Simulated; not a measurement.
Structure: InSbTe₃ on the sites of the tetradymite structure (relaxed group C2/m), at its r2SCAN+rVV10 minimum. The symmetry is C2/m (No. 12, monoclinic); a = 20.717 Å, b = 4.283 Å, c = 7.311 Å, β = 97.5° in the conventional setting, 32.16 Å³ an atom. Around Sb lie 6 Te at 2.91–3.24 Å; around Te lie 2 Sb at 2.94 Å and 1 In at 2.98 Å; around Te lie 3 In at 3.06 Å and 3 Sb at 3.22–3.24 Å; around In lie 6 Te at 2.94–3.06 Å; around Te lie 1 Sb at 2.91 Å and 2 In at 2.94 Å.

```cif
data_structure
_symmetry_space_group_name_H-M 'P 1'
_symmetry_Int_Tables_number 1
_cell_length_a 10.5773
_cell_length_b 10.5773
_cell_length_c 7.3111
_cell_angle_alpha 97.335
_cell_angle_beta 97.335
_cell_angle_gamma 23.360
_cell_volume 321.56
loop_
_atom_site_label
_atom_site_type_symbol
_atom_site_fract_x
_atom_site_fract_y
_atom_site_fract_z
_atom_site_occupancy
Sb1 Sb 0.65217 0.65217 0.05271 1
Sb2 Sb 0.34783 0.34783 0.94729 1
Te1 Te 0.92583 0.92583 0.14421 1
Te2 Te 0.07417 0.07417 0.85579 1
Te3 Te 0.74848 0.74848 0.73727 1
In1 In 0.15687 0.15687 0.55150 1
In2 In 0.84313 0.84313 0.44850 1
Te4 Te 0.42300 0.42300 0.63792 1
Te5 Te 0.57700 0.57700 0.36208 1
Te6 Te 0.25152 0.25152 0.26273 1
```

The questions ask for values computed with an electronic-structure code on this geometry. No magnetic order and no zero-point or thermal motion; the cell was built from a prototype and may be hypothetical.

(1) Is there a gap with PBE, and of what kind?

(2) How does the gap change from PBE to PBE+SOC (6×6×4)?

(3) Estimate the gap with r2SCAN on 6×6×4.

(4) How does the gap change from PBE to HSE06 (4×4×2)?

(5) What do these levels agree on?

## Answers

(1) PBE gives no gap: the lowest nominally empty band dips 0.09 eV below the top of the last filled one (its bottom at k = (1/6, 1/6, -1/2), the top at C₂–Y₂ (0.70 of the way from C₂)), so the cell is a metal or semimetal at this level.

(2) With PBE+SOC the bands overlap by 0.07 eV (counted from 1, band 152 peaks at C₂–Y₂ (0.70 of the way from C₂) and band 153 bottoms out at k = (1/6, 1/6, -1/2)): no gap.

(3) r2SCAN gives no gap: the lowest nominally empty band dips 0.06 eV below the top of the last filled one (its bottom at k = (1/6, 1/6, -1/2), the top at C₂–Y₂ (0.70 of the way from C₂)), so the cell is a metal or semimetal at this level.

(4) With HSE06 the valence top lies at C₂–Y₂ (0.70 of the way from C₂) and the conduction bottom at k = (1/6, 1/6, -1/2), 0.01 eV higher; the smallest vertical gap, at k = (1/6, 1/6, -1/2), is 0.07 eV. (This is within a few times the smearing of 0.02 eV, so the filling near the edges can be smeared.)

(5) The levels disagree on the kind of gap: indirect with HSE06; no gap with PBE, PBE+SOC, r2SCAN.

Only the levels marked +SOC include spin-orbit coupling.

Where an edge lies off the special points, it is a point of the mesh or the k point where a search put PBE's edge or least direct gap, reused for the other functionals, whose own edges may lie a little apart.

Coordinates of k points refer to the reciprocal vectors of the primitive cell of the runs.

The meshes of the hybrids are coarse, so their gaps aren't converged to the digits shown.

Time and hardware: 6 timed runs behind this (inputs of 10 atoms) took 36 s to 10 min of wall time each (median 1.9 min), on 2 threads of AMD EPYC 7R13 (Zen 3), plus one NVIDIA H100 GPU for 2 of the runs. For example: PBE band structure, 57 s on 2 threads; r2SCAN single point, 70 s on 2 threads; HSE06 single point, 2.6 min on one NVIDIA H100 GPU, with 2 threads; r2SCAN+rVV10 relaxation, 10 min on 2 threads. Launch command of the longest: `dft run input.yaml --threads 2 --pin off --max-ram 20275MiB --backend cpu --events-out ev --progress --plain --runs-dir out`. Each time covers all that its run computed. The hosts were shared, and the program was a development build.
